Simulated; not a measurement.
A trial structure of CuRuC₆N₆ was built thus: cyanide-bridged rock-salt net of two metals, 0 guest cations a cell (Fm-3m, No. 225). The dimensions are guesses.

```
CELL_PARAMETERS angstrom
0.00000 5.07350 5.07350
5.07350 0.00000 5.07350
5.07350 5.07350 0.00000
ATOMIC_POSITIONS crystal
Cu 0.50000 0.50000 0.50000
Ru 0.00000 0.00000 0.00000
C 0.81315 0.18685 0.18685
C 0.18685 0.81315 0.18685
C 0.18685 0.18685 0.81315
C 0.18685 0.81315 0.81315
C 0.81315 0.18685 0.81315
C 0.81315 0.81315 0.18685
N 0.69784 0.30216 0.30216
N 0.30216 0.69784 0.30216
N 0.30216 0.30216 0.69784
N 0.30216 0.69784 0.69784
N 0.69784 0.30216 0.69784
N 0.69784 0.69784 0.30216
```

All numbers below come from an electronic-structure code, DFT PBE, scalar-relativistic, plane waves, PAW. Cutoff 420 eV, Gaussian smearing, Γ-centred meshes. Cell and atoms relax first on a coarse mesh and then on a finer one. In between, the cell is made exact in the group found at 0.06 Å. In metals the finer mesh still leaves noise of several meV/atom or more. The steps can't lower the symmetry of their start. Collinear spin, starting moments Cu 1.0; Ru 1.0 μB.

A guess keeps its type if space group and coordination stay and the shape of the cell changes little (axis ratios within about 15 %, angles within 6°); the volume may change.

Task: Will the relaxed cell still be of the starting type?

Result: It keeps its type. The symmetry stays Fm-3m (No. 225). The volume per atom grows by 7.2 %, from 18.7 to 20.0 Å³. The shortest distance stays 1.17 Å (C–N). Counting neighbours within 15 % of an atom's shortest distance, the start has C 1, Cu 6, N 1, Ru 6 and the end C 1, Cu 6, N 1, Ru 6.

Energies over the elements count from the elements' standard structures at the same level (N₂ as a molecule), with no fitted energy shifts.

Task: At what energy does it end?

Result: +0.60 eV/atom. The separate elements lie lower, so it is unstable against them.

The last run used collinear spin, a 6×6×6 mesh for its 14-atom cell and Gaussian smearing of 0.10 eV. The reference form of C is held partly by dispersion forces, which this level lacks. The magnetic state reached may not be the lowest. Symmetry constrained the relaxation, so the result can be a saddle point.

Wall-clock times with 14 atoms in the input, where recorded: PBE single point, 19 s; PBE cell relaxation (2 runs), 71 s to 2.7 min each. They ran on one thread of Intel Xeon Platinum 8488C (Sapphire Rapids). Launch command: `dft run input.yaml --threads 1 --pin off --max-ram 2560MiB --backend cpu --events-out ev --progress --plain --runs-dir out`. This isn't a like-for-like benchmark. The hosts were shared, and the program was a development build.
